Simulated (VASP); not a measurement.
# GaSb (F-43m) in VASP: notebook

The runs below take GaSb through relaxation of cell and atoms, single point, with revPBE+D3(BJ), r2SCAN+D4, LDA, r2SCAN+rVV10.

All numbers are computed with VASP 6.6.1; they aren't measurements. Logs are shortened: lines on timing, memory, paths and dates and some standing lists are left out, and cuts for length are marked.

**The experiment to reproduce.**

From a printed reference work, data compilation, for a bulk crystal of GaSb at 4.2 K: band gap 0.811 eV (direct).

The runs below are set against these values where they give the same quantity.

## Step 1: The cell of the first run

It takes space group F-43m (No. 216, cubic). The conventional cell has a = 6.118 Å, b = 6.118 Å, c = 6.118 Å, α = 90.00°, β = 90.00°, γ = 90.00°. Within 3.5 Å of Ga (site symmetry -43m) lie 4 Sb at 2.65 Å. Within 3.5 Å of Sb (site symmetry -43m) lie 4 Ga at 2.65 Å.

## Step 2: Relaxation of cell and atoms, revPBE+D3(BJ)

INCAR

```
ALGO = Normal
EDIFF = 1E-7
EDIFFG = -0.01
ENCUT = 500
GGA = RE
GGA_COMPAT = F
IBRION = 2
ISIF = 3
ISMEAR = 0
IVDW = 12
LASPH = T
LCHARG = F
LREAL = F
LWAVE = F
NELM = 120
NELMIN = 4
NSW = 100
PREC = Accurate
SIGMA = 0.01
```

KPOINTS

```
k-points
0
Gamma
  5 5 5
```

POSCAR

```
GaSb
1.0
    0.0000000000      3.0590000000      3.0590000000
    3.0590000000      0.0000000000      3.0590000000
    3.0590000000      3.0590000000      0.0000000000
Ga Sb
1 1
Direct
    0.0000000000      0.0000000000      0.0000000000
    0.2500000000      0.2500000000      0.2500000000
```

Potentials or basis: VASP PAW PBE potentials, release 64 (Ga_d, Sb).

Started as:

```console
> cat potpaw_PBE.64/Ga_d/POTCAR potpaw_PBE.64/Sb/POTCAR > POTCAR
> mpirun -np 1 vasp_std > vasp.out
```

OUTCAR:

```text
EDIFF = 1E-7
   EDIFFG = -0.01
   ENCUT = 500
   GGA = RE
   IBRION = 2
   ISIF = 3
   ISMEAR = 0
   IVDW = 12
   LASPH = T
   LREAL = F
   NELM = 120
   NELMIN = 4
   NSW = 100
   PREC = Accurate
 IVDW          = 12

 ion  position               nearest neighbor table
   1  0.000  0.000  0.000-   2 2.65   2 2.65   2 2.65   2 2.65
   2  0.250  0.250  0.250-   1 2.65   1 2.65   1 2.65   1 2.65

  LATTYP: Found a face centered cubic cell.
 ALAT       =     6.1180000000

  Lattice vectors:

 A1 = (   0.0000000000,   3.0590000000,   3.0590000000)
 A2 = (   3.0590000000,   0.0000000000,   3.0590000000)
 A3 = (   3.0590000000,   3.0590000000,   0.0000000000)

Analysis of symmetry for initial positions (statically):
=====================================================================
 Subroutine PRICEL returns:
 Original cell was already a primitive cell.

 Routine SETGRP: Setting up the symmetry group for a
 face centered cubic supercell.

 Subroutine GETGRP returns: Found 24 space group operations
 (whereof 24 operations were pure point group operations)
 out of a pool of 48 trial point group operations.

The static configuration has the point symmetry T_d .

Analysis of symmetry for dynamics (positions and initial velocities):
=====================================================================
 Subroutine PRICEL returns:
 Original cell was already a primitive cell.

 Routine SETGRP: Setting up the symmetry group for a
 face centered cubic supercell.

 Subroutine GETGRP returns: Found 24 space group operations
 (whereof 24 operations were pure point group operations)
 out of a pool of 48 trial point group operations.

The dynamic configuration has the point symmetry T_d .

 Subroutine INISYM returns: Found 24 space group operations
 (whereof 24 operations are pure point group operations),
 and found     1 'primitive' translations

----------------------------------------------------------------------------------------

                                     Primitive cell

  volume of cell :      57.2491

  direct lattice vectors                    reciprocal lattice vectors
     0.000000000  3.059000000  3.059000000    -0.163452109  0.163452109  0.163452109
     3.059000000  0.000000000  3.059000000     0.163452109 -0.163452109  0.163452109
     3.059000000  3.059000000  0.000000000     0.163452109  0.163452109 -0.163452109

  length of vectors
     4.326079287  4.326079287  4.326079287     0.283107357  0.283107357  0.283107357

[... 45 lines left out ...]
 -0.400000  0.400000  0.000000     12.000000
 -0.400000  0.400000  0.200000     24.000000
   k-points           NKPTS =     10   k-points in BZ     NKDIM =     10   number of bands    NBANDS=     13
   number of dos      NEDOS =    301   number of ions     NIONS =      2
   total plane-waves  NPLWV =  32768
   dimension x,y,z NGX =    32 NGY =   32 NGZ =   32
   dimension x,y,z NGXF=    64 NGYF=   64 NGZF=   64
   ions per type =               1   1
   NGX,Y,Z   is equivalent  to a cutoff of  12.30, 12.30, 12.30 a.u.
   NGXF,Y,Z  is equivalent  to a cutoff of  24.59, 24.59, 24.59 a.u.
 SYSTEM =  unknown system
   PREC   = accura    normal or accurate (medium, high low for compatibility)
   ISTART =      0    job   : 0-new  1-cont  2-samecut
   ICHARG =      2    charge: 1-file 2-atom 10-const
   ISPIN  =      1    spin polarized calculation?
   LNONCOLLINEAR =      F non collinear calculations
   LSORBIT =      F    spin-orbit coupling
   LASPH  =      T    aspherical Exc in radial PAW
   ENCUT  =  500.0 eV  36.75 Ry    6.06 a.u.   7.89  7.89  7.89*2*pi/ulx,y,z
   NELM   =    120;   NELMIN=  4; NELMDL= -5     # of ELM steps
   EDIFF  = 0.1E-06   stopping-criterion for ELM
   LREAL  =      F    real-space projection
   EDIFFG = -.1E-01   stopping-criterion for IOM
   NSW    =    100    number of steps for IOM
   IBRION =      2    ionic relax: 0-MD 1-quasi-New 2-CG
   NFREE  =      1    steps in history (QN), initial steepest desc. (CG)
   ISIF   =      3    stress and relaxation
   ISYM   =      2    0-nonsym 1-usesym 2-fastsym
   POTIM  = 0.5000    time-step for ionic-motion
   TEBEG  =    0.0;   TEEND  =   0.0 temperature during run
   PSTRESS=    0.0 pullay stress
   NELECT =      18.0000    total number of electrons
   NUPDOWN=      -1.0000    fix difference up-down
   EMIN   =  10.00;   EMAX   =-10.00  energy-range for DOS
   EFERMI =   0.00;   METHOD = LEGACY
   ISMEAR =     0;   SIGMA  =   0.01  broadening in eV -4-tet -1-fermi 0-gaus
   EFERMI_NEDOS =   21; number of points for ismear=-14 and -15
   IALGO  =     38    algorithm
   IMIX   =      4    mixing-type and parameters
     AMIX     =   0.40;   BMIX     =  1.00
     AMIX_MAG =   1.60;   BMIX_MAG =  1.00
  volume/ion in A,a.u.               =      28.62       193.17
  Fermi-wavevector in a.u.,A,eV,Ry     =   1.113208  2.103657 16.860766  1.239231
  Thomas-Fermi vector in A             =   2.249790
   LORBIT       =      0    0 simple, 1 ext, 2 COOP (PROOUT), +10 PAW based schemes
   GGA     = RE    functional components
   LHFCALC =     F    Hartree Fock is set to
   AEXX    =    0.0000 exact exchange contribution
   IVDW    =    12    specifies the selected vdW correction
   LEPSILON=     F    determine dielectric tensor
   LRPA    =     F    only Hartree local field effects (RPA)
 conjugate gradient relaxation of ions
 non-spin polarized calculation
 Gauss-broadening in eV      SIGMA  =   0.01
  energy-cutoff  :      500.00
  volume of cell :       57.25
 maximum number of plane-waves:      1470
   NGX = 15   NGY = 15   NGZ = 15

--------------------------------------- Ionic step        1  -------------------------------------------

 number of electron      17.9999986 magnetization

 Free energy of the ion-electron system (eV)
  ---------------------------------------------------
  ext. energy  EPLUGINS =         0.00000000
  ---------------------------------------------------
  free energy    TOTEN  =        -6.69236643 eV

  energy without entropy =       -6.69236643  energy(sigma->0) =       -6.69236643

------------------------ aborting loop because EDIFF is reached ----------------------------------------

 Edisp (eV)   -1.25487

 E8    (eV) :    -0.9076
[... 71 lines left out ...]
--------------------------------------- Ionic step        3  -------------------------------------------

 number of electron      17.9999985 magnetization

 Free energy of the ion-electron system (eV)
  ---------------------------------------------------
  ext. energy  EPLUGINS =         0.00000000
  ---------------------------------------------------
  free energy    TOTEN  =        -6.68283958 eV

  energy without entropy =       -6.68283958  energy(sigma->0) =       -6.68283958

 E-fermi :   5.1154     XC(G=0):  -8.9835

 val. band max:        5.0396450911   @ k =   0.0000   0.0000   0.0000
 cond. band min:       5.1952872068   @ k =   0.0000   0.0000   0.0000
 fundamental gap:      0.1556421157
 Fermi energy:         5.1154350989

 k-point     1 :       0.0000    0.0000    0.0000
  band No.  band energies     occupation
      1     -10.0328      2.00000
      2     -10.0328      2.00000
      3     -10.0328      2.00000
      4      -9.9826      2.00000
      5      -9.9826      2.00000
      6      -6.4623      2.00000
      7       5.0396      2.00000
      8       5.0396      2.00000
      9       5.0396      2.00000
     10       5.1953      0.00000
     11       7.8146      0.00000
     12       7.8146      0.00000
     13       7.8146      0.00000
[... 175 lines left out ...]
  FREE ENERGIE OF THE ION-ELECTRON SYSTEM (eV)
  ---------------------------------------------------
  free  energy   TOTEN  =        -7.9476993526 eV

  energy  without entropy=       -7.9476993526  energy(sigma->0) =       -7.94769935

 reached required accuracy - stopping structural energy minimisation
```

OSZICAR:

```text
N       E                     dE             d eps       ncg     rms          rms(c)
DAV:   1     0.801436062491E+02    0.80144E+02   -0.86394E+03   260   0.165E+03
DAV:   2    -0.428084558949E+00   -0.80572E+02   -0.78133E+02   303   0.341E+02
DAV:   3    -0.660987109545E+01   -0.61818E+01   -0.61654E+01   320   0.766E+01
[... 24 lines left out ...]
DAV:   2    -0.668301415300E+01    0.61811E-03   -0.12034E-03   325   0.714E-01    0.749E-02
DAV:   3    -0.668285777442E+01    0.15638E-03   -0.19753E-04   330   0.252E-01    0.163E-02
DAV:   4    -0.668284102730E+01    0.16747E-04   -0.20544E-05   305   0.708E-02    0.533E-03
DAV:   5    -0.668283965028E+01    0.13770E-05   -0.13336E-06   335   0.153E-02    0.157E-03
DAV:   6    -0.668283957797E+01    0.72303E-07   -0.26897E-07   270   0.982E-03
   3 F= -.79476994E+01 E0= -.79476994E+01  d E =-.466349E-03
```

CONTCAR:

```text
GaSb
   1.00000000000000
     0.0000000000000000    3.0517031069699208    3.0517031069699208
     3.0517031069699208   -0.0000000000000000    3.0517031069699208
     3.0517031069699208    3.0517031069699208    0.0000000000000000
  Ga              Sb
     1     1
Direct
     0.0000000000000000    0.0000000000000000    0.0000000000000000
     0.2500000000000000    0.2500000000000000    0.2500000000000000

  0.00000000E+00  0.00000000E+00  0.00000000E+00
  0.00000000E+00  0.00000000E+00  0.00000000E+00
```

Wall time 23 s (1 thread of Intel Xeon (Emerald Rapids), shared host); peak memory 0.19 GiB.

Results:

- Free energy: -7.9477 eV
- Relaxed volume: 28.42 Å³/atom
- Relaxed cell: a = 4.316 Å, b = 4.316 Å, c = 4.316 Å, α = 60.00°, β = 60.00°, γ = 60.00°
- Space group after relaxing (to 0.1 Å): F-43m (No. 216)
- Energy gained by relaxing: 0.2 meV/atom
- Ionic steps: 3
- Pressure after relaxing: 0.0 GPa
- Band gap on the k mesh: 0.16 eV
- Dispersion energy per atom: -0.632 eV

Step by step:
```tsv
step	energy change (eV)	largest force (eV/Å)	pressure (GPa)	volume (Å³)
1	0.0000	0.0000	-0.36	57.25
2	-0.0004	0.0000	0.11	56.71
3	-0.0005	0.0000	0.01	56.84
```

Final structure:
```cif
data_structure
_symmetry_space_group_name_H-M 'P 1'
_symmetry_Int_Tables_number 1
_cell_length_a 4.3158
_cell_length_b 4.3158
_cell_length_c 4.3158
_cell_angle_alpha 60.000
_cell_angle_beta 60.000
_cell_angle_gamma 60.000
_cell_volume 56.84
loop_
_atom_site_label
_atom_site_type_symbol
_atom_site_fract_x
_atom_site_fract_y
_atom_site_fract_z
_atom_site_occupancy
Ga1 Ga 0.00000 0.00000 0.00000 1
Sb1 Sb 0.25000 0.25000 0.25000 1
```

Caveat: semilocal functionals underestimate gaps, and a narrow one can read as zero; the PAW data sets were made with another functional, which shifts forces and pressure a little; spin-orbit coupling is left out, which moves the levels of the heavy elements; an odd mesh through Γ misses points on the zone boundary, where band edges can lie.

## Step 3: Single point, r2SCAN+D4

This run uses another cell than the first one, of 28.46 Å³/atom.

POSCAR

```
GaSb
1.0
    0.0000000000      3.0530407941      3.0530407941
    3.0530407941      0.0000000000      3.0530407941
    3.0530407941      3.0530407941      0.0000000000
Ga Sb
1 1
Direct
    0.0000000000      0.0000000000      0.0000000000
    0.2500000000      0.2500000000      0.2500000000
```

INCAR.step1

```
  PREC = Accurate
  ENCUT = 550
  ISMEAR = 0
  SIGMA = 0.01
  LREAL = False
  LASPH = True
  NELM = 120
  NBANDS = 16
  GGA = PE
  ALGO = Normal
  EDIFF = 1E-5
  LWAVE = True
  LCHARG = False
  GGA_COMPAT = False
```

INCAR.step2

```
  PREC = Accurate
  ENCUT = 550
  EDIFF = 1E-6
  ISMEAR = 0
  SIGMA = 0.01
  LREAL = False
  LASPH = True
  NELM = 120
  ALGO = Normal
  ISIF = 2
  LWAVE = False
  LCHARG = False
  METAGGA = R2SCAN
  LMIXTAU = True
  IVDW = 13
  VDW_S6 = 1.0
  VDW_S8 = 0.6018749
  VDW_A1 = 0.51559235
  VDW_A2 = 5.77342911
  NBANDS = 16
  ISTART = 1
  GGA_COMPAT = False
```

KPOINTS

```
regular mesh
0
Gamma
  5 5 5
```

Potentials or basis: VASP PAW PBE potentials, release 64 (Ga_d, Sb).

Started as:

```console
> cat potpaw_PBE.64/Ga_d/POTCAR potpaw_PBE.64/Sb/POTCAR > POTCAR
> cp INCAR.step1 INCAR
> mpirun -np 1 vasp_std > vasp.out
> cp INCAR.step2 INCAR
> mpirun -np 1 vasp_std > vasp.out
```

Run time: 76 s. Hardware: 1 thread of Intel Xeon (Emerald Rapids), shared host; peak memory 0.21 GiB.

The run converged. Its results:

```yaml
Free_energy: -37.8231 eV
Pressure: 0.1 GPa
Band_gap_on_the_k_mesh: 0.49 eV
Dispersion_energy_per_atom: -0.143 eV
```

Levels at points of the mesh, in eV from the valence-band top:
```csv
k point,band 7,band 8,band 9,band 10,band 11,band 12
"(0.00, 0.00, 0.00)",0.00,0.00,0.00,0.49,2.97,2.97
```

Caveat: semilocal functionals underestimate gaps, and a narrow one can read as zero; the PAW data sets were made with another functional, which shifts forces and pressure a little; spin-orbit coupling is left out, which moves the levels of the heavy elements; an odd mesh through Γ misses points on the zone boundary, where band edges can lie.

## Step 4: Single point, LDA

This run uses another cell than the first one, of 27.65 Å³/atom.

INCAR

```
SYSTEM = GaSb
  ALGO = Normal
  EDIFF = 1E-6
  ENCUT = 500
  GGA_COMPAT = .False.
  ISIF = 2
  ISMEAR = 0
  LASPH = .True.
  LCHARG = .False.
  LREAL = .False.
  LWAVE = .False.
  NBANDS = 16
  NELM = 120
  PREC = Accurate
  SIGMA = 0.01
```

KPOINTS

```
k-points
0
Gamma
  5 5 5
  0 0 0
```

POSCAR

```
GaSb
1.0
    0.0000000000      3.0238950333      3.0238950333
    3.0238950333      0.0000000000      3.0238950333
    3.0238950333      3.0238950333      0.0000000000
Ga Sb
1 1
Direct
    0.0000000000      0.0000000000      0.0000000000
    0.2500000000      0.2500000000      0.2500000000
```

Potentials or basis: VASP PAW LDA potentials, release 64 (Ga_d, Sb).

Started as:

```console
> cat potpaw_LDA.64/Ga_d/POTCAR potpaw_LDA.64/Sb/POTCAR > POTCAR
> mpirun -np 1 vasp_std > vasp.out
```

Wall time 3.9 s (1 thread of Intel Xeon 8481C, shared host); peak memory 0.15 GiB.

Results (log left out):

* Free energy: -8.5934 eV
* Pressure: 0.2 GPa
* Band gap on the k mesh: 0.12 eV

Levels at points of the mesh, in eV from the valence-band top:
| k point | band 7 | band 8 | band 9 | band 10 | band 11 | band 12 |
| --- | --- | --- | --- | --- | --- | --- |
| (0.00, 0.00, 0.00) | 0.00 | 0.00 | 0.00 | 0.12 | 2.73 | 2.73 |

Caveat: semilocal functionals underestimate gaps, and a narrow one can read as zero; spin-orbit coupling is left out, which moves the levels of the heavy elements; an odd mesh through Γ misses points on the zone boundary, where band edges can lie.

## Step 5: Relaxation of cell and atoms, r2SCAN+rVV10

POSCAR

```
GaSb
1.0
    0.0000000000      3.0590000000      3.0590000000
    3.0590000000      0.0000000000      3.0590000000
    3.0590000000      3.0590000000      0.0000000000
Ga Sb
1 1
Direct
    0.0000000000      0.0000000000      0.0000000000
    0.2500000000      0.2500000000      0.2500000000
```

INCAR.step1

```
SYSTEM = GaSb
PREC = Accurate
ENCUT = 550
ISMEAR = 0
SIGMA = 0.01
LREAL = .FALSE.
LASPH = .TRUE.
NELM = 120
GGA = PE
ALGO = Normal
EDIFF = 1E-5
LWAVE = .TRUE.
LCHARG = .FALSE.
GGA_COMPAT = .FALSE.
IBRION = 2
ISIF = 3
EDIFFG = -0.005
NELMIN = 4
NSW = 100
```

INCAR.step2

```
SYSTEM = GaSb
PREC = Accurate
ENCUT = 550
EDIFF = 1E-7
ISMEAR = 0
SIGMA = 0.01
LREAL = .FALSE.
LASPH = .TRUE.
NELM = 120
ALGO = Normal
ISIF = 3
LWAVE = .FALSE.
LCHARG = .FALSE.
METAGGA = R2SCAN
LMIXTAU = .TRUE.
LUSE_VDW = .TRUE.
IVDW_NL = 2
BPARAM = 11.95
CPARAM = 0.0093
IBRION = 2
NSW = 100
EDIFFG = -0.01
ISTART = 1
GGA_COMPAT = .FALSE.
NELMIN = 4
```

KPOINTS

```
regular mesh
0
G
  5 5 5
  0 0 0
```

Potentials or basis: VASP PAW PBE potentials, release 64 (Ga_d, Sb).

Started as:

```console
> cat potpaw_PBE.64/Ga_d/POTCAR potpaw_PBE.64/Sb/POTCAR > POTCAR
> cp INCAR.step1 INCAR
> mpirun -np 1 vasp_std > vasp.out
> cp INCAR.step2 INCAR
> mpirun -np 1 vasp_std > vasp.out
```

Wall time 4.5 min (1 thread of Intel Xeon 8481C, shared host); peak memory 0.39 GiB.

Results (log left out):

```yaml
Free_energy: -36.9167 eV
Relaxed_volume: 28.54 Å³/atom
Relaxed_cell: a = 4.322 Å, b = 4.322 Å, c = 4.322 Å, α = 60.00°, β = 60.00°, γ = 60.00°
Space_group_after_relaxing_to_0.1_Å: F-43m (No. 216)
Energy_gained_by_relaxing: 0.0 meV/atom
Ionic_steps: 3
Pressure_after_relaxing: 0.0 GPa
Band_gap_on_the_k_mesh: 0.47 eV
```

Final structure:
```
Ga Sb
1.0
     0.00000    3.05584    3.05584
     3.05584    0.00000    3.05584
     3.05584    3.05584    0.00000
Ga Sb
1 1
Direct
  0.00000 0.00000 0.00000
  0.25000 0.25000 0.25000
```

Levels at points of the mesh, in eV from the valence-band top:
| k point | band 7 | band 8 | band 9 | band 10 | band 11 | band 12 |
| --- | --- | --- | --- | --- | --- | --- |
| (0.00, 0.00, 0.00) | 0.00 | 0.00 | 0.00 | 0.47 | 2.96 | 2.96 |

Caveat: semilocal functionals underestimate gaps, and a narrow one can read as zero; the PAW data sets were made with another functional, which shifts forces and pressure a little; spin-orbit coupling is left out, which moves the levels of the heavy elements; an odd mesh through Γ misses points on the zone boundary, where band edges can lie. r2SCAN opens gaps a little over a GGA but as a rule still falls short of measured ones.

## Step 6: Overview

```tsv
task	level	potentials or basis	cell	cutoff (eV)	gap on the mesh (eV)	pressure (GPa)	relaxed volume (Å³/atom)
relaxation of cell and atoms	revPBE+D3(BJ)	VASP PAW PBE potentials, release 64 (Ga_d, Sb)	relaxed from a = 4.326 Å, angles 60.0°, 2 atoms	500	0.16	0.0	28.42
single point	r2SCAN+D4	VASP PAW PBE potentials, release 64 (Ga_d, Sb)	a = 4.318 Å, angles 60.0°, 2 atoms	550	0.49	0.1	-
single point	LDA	VASP PAW LDA potentials, release 64 (Ga_d, Sb)	a = 4.276 Å, angles 60.0°, 2 atoms	500	0.12	0.2	-
relaxation of cell and atoms	r2SCAN+rVV10	VASP PAW PBE potentials, release 64 (Ga_d, Sb)	relaxed from a = 4.326 Å, angles 60.0°, 2 atoms	550	0.47	0.0	28.54
```

Alike in all rows: no spin polarisation; k mesh 5 × 5 × 5; smearing gaussian 0.01 eV.

Caveats: semilocal functionals underestimate gaps, and a narrow one can read as zero; spin-orbit coupling is left out, which moves the levels of the heavy elements; an odd mesh through Γ misses points on the zone boundary, where band edges can lie; the PAW data sets were made with another functional, which shifts forces and pressure a little (at least some runs).

Total energies depend on the potentials used, so only differences within one code and one set of settings carry meaning.

## Step 7: How close it comes

Step 3. A measured gap of GaSb is 0.811 eV (direct; 4.2 K; a printed reference work, data compilation); the calculated 0.49 eV misses it by -0.32 eV. Spin-orbit coupling on Ga, Sb is left out. The value is that of r2SCAN+D4 on a finite k mesh, which can miss the band edges, without temperature or zero-point motion.

Step 4. Against the measured gap of GaSb, 0.811 eV (direct; 4.2 K; a printed reference work, data compilation), the calculated 0.12 eV is off by -0.69 eV. Spin-orbit coupling on Ga, Sb is left out. The value is that of LDA on a finite k mesh, which can miss the band edges, without temperature or zero-point motion. Semilocal functionals fall short of measured gaps as a rule.
